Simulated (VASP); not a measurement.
InP (a cell with a defect), 16 atoms in the cell. The cell holds a defect, 16 atoms: a = 7.016 Å, b = 8.305 Å, c = 7.161 Å, α = 90.65°, β = 70.26°, γ = 91.55°. The cell was built by a generator and needn't be a form met in nature.

- Program: VASP 6.6.1
- Task: single point
- Functional: PBE
- Potentials or basis: VASP PAW PBE potentials, release 64 (In_d, P)
- Cutoff: 520 eV
- k mesh: 2 × 2 × 2
- Occupations: fermi-dirac, width 0.05 eV
- Spin: no spin polarisation
- Dipole correction: no
- Further INCAR settings: LREAL = Auto; ALGO = Fast; EDIFF = 1e-06; NBANDS = 86

Potentials or basis: VASP PAW PBE potentials, release 64 (In_d, P).

The run is started by

```sh
$ cat potpaw_PBE.64/In_d/POTCAR potpaw_PBE.64/P/POTCAR > POTCAR
$ mpirun -np 1 vasp_std > vasp.out
```

Hardware: 1 thread of AMD EPYC 9R45 (Zen 5), on a shared host.

Task: How long does it take, and how much memory?

Result: It took 6.4 min on 1 thread of AMD EPYC 9R45 (Zen 5), on a shared host, peak memory 0.47 GiB. Counts: scf iterations 18, k points 8.
